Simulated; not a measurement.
The calculation used DFT PBE, scalar-relativistic, plane waves, PAW. All cells share a 420 eV cutoff and Γ-centred k meshes spaced at most about 0.3 Å⁻¹ (about 0.25 or finer for metals, 2π included). No spin polarisation.

These are static total energies at zero pressure.

Two relaxed structures of Hf₂TaN₄:

A. Space group P3m1 (No. 156), trigonal, a = 3.460 Å, c = 8.955 Å. Hf on its first site has 6 N at 2.24–2.27 Å, 6 Hf at 3.46 Å and 3 Ta at 3.64 Å; Hf on its second site has 4 N at 2.06–2.07 Å, 1 N at 2.54 Å, 6 Hf at 3.46 Å and 3 Ta at 3.46 Å; around Ta lie 4 N at 1.97–2.02 Å, 1 N at 2.32 Å, 6 Ta at 3.46 Å and 6 Hf at 3.46–3.64 Å; N on its first site has 3 Ta at 2.02 Å and 1 Hf at 2.54 Å; N on its second site is surrounded by 1 Hf at 2.07 Å and 3 Hf at 2.24 Å; 2 more sites not described.

B. Space group C2/m (No. 12), monoclinic, a = 10.275 Å, b = 3.165 Å, c = 5.630 Å, β = 106.0°. Around Hf lie 6 N at 2.11–2.33 Å, 1 Ta at 3.07 Å, 6 Hf at 3.17–3.36 Å and 2 Ta at 3.27 Å; Ta is surrounded by 2 N at 2.06 Å, 4 N at 2.20 Å, 2 Hf at 3.07 Å, 2 Ta at 3.17 Å and 4 Hf at 3.27 Å; N on its first site is surrounded by 1 Ta at 2.06 Å and 3 Hf at 2.11–2.20 Å; around N on its second site lie 2 Ta at 2.20 Å and 3 Hf at 2.22–2.33 Å.

Question: Which would you expect to be lower, and how large is the difference?

Answer: B is lower, by 85 meV/atom. A has space group P3m1 (No. 156), 13.3 Å³/atom and no gap on its mesh; B has space group C2/m (No. 12), 12.6 Å³/atom and no gap. Counting N atoms around Hf and Ta (those within 1.25 times the shortest such distance or 1.15 times the sum of covalent radii; a plus sign parts nearer from farther groups; a slash parts the counts of unlike sites), A has Hf 4+1/6, Ta 4+1 and B has Hf 6, Ta 6. The denser one is the lower, and pressure would at first widen the difference. Both come from invented guesses.

Spin–orbit coupling, which can matter for Hf and Ta, is left out. A magnetic state wasn't ruled out in cells without spin, among them P3m1, C2/m. Cells relaxed within their symmetry can be saddle points.
